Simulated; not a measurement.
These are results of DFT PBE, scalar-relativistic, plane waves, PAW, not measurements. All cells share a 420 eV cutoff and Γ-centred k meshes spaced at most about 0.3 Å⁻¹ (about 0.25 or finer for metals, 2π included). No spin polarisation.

All energies are static (0 K, no zero-point motion).

Two forms of BiSbS4 were relaxed alike.

A.

```
Sb Bi S
1.0
    -3.26403    3.26403    4.90439
     3.26403   -3.26403    4.90439
     3.26403    3.26403   -4.90439
Sb Bi S
1 1 4
Cartesian
  0.0000 0.0000 0.0000
  3.2640 0.0000 2.4522
  1.5186 1.3144 -1.2591
  1.7454 1.9496 3.6453
  1.9496 -1.7454 6.1635
  1.3144 5.0094 1.2591
```

B.

```
Sb Bi S
1.0
     3.81758    0.00000    0.00000
    -1.90879    3.30612    0.00000
     0.00000    0.00000   12.98055
Sb Bi S
1 1 4
Cartesian
  0.0000 0.0000 6.4903
  0.0000 0.0000 0.0000
  1.9088 1.1020 8.0047
  1.9088 1.1020 1.6433
  0.0000 2.2041 11.3372
  0.0000 2.2041 4.9758
```

Question: Which is lower in energy, and by how much?

Answer: B is lower, by 14 meV/atom. A has space group I-4 (No. 82), 34.8 Å³/atom and a gap of 1.46 eV on its mesh; B has Sb and Bi ordered on cadmium iodide sites, space group P-3m1 (No. 164), 27.3 Å³/atom and no gap. Counting S atoms around Bi and Sb (those within 1.25 times the shortest such distance or 1.15 times the sum of covalent radii, 1.27 where that leaves under three), A has Bi 4, Sb 4 and B has Bi 6, Sb 6. In A, Sb is surrounded by 4 S at 2.37 Å; around Bi lie 4 S at 2.74 Å; S has 1 Sb at 2.37 Å and 1 Bi at 2.74 Å. In B, Sb has 6 S at 2.67 Å; Bi is surrounded by 6 S at 2.75 Å; around S on its first site lie 3 Sb at 2.67 Å; 1 more site not described. Both come from invented guesses. The lowest form computed isn't among them: it has Sb and Bi ordered on cadmium iodide sites, space group P2/m (No. 10), 29.1 Å³/atom and lies 66 meV/atom below the best shown.

The k mesh leaves some 4 meV/atom of noise in the energy of each metallic cell. Weakly bound directions are ill-defined at this level, which has no dispersion term (P-3m1), and this can change margins and order among such cells. Spin–orbit coupling, which can matter for Bi and Sb, is left out. Kohn–Sham gaps at this level usually fall short of measured ones. The missing spin–orbit coupling can work the other way here. The zero gap of P-3m1 may come from the functional, which often closes small gaps. Cells relaxed within their symmetry can be saddle points. Some structure types and database cells were kept out of the candidates from the start, so a known form may be missing.
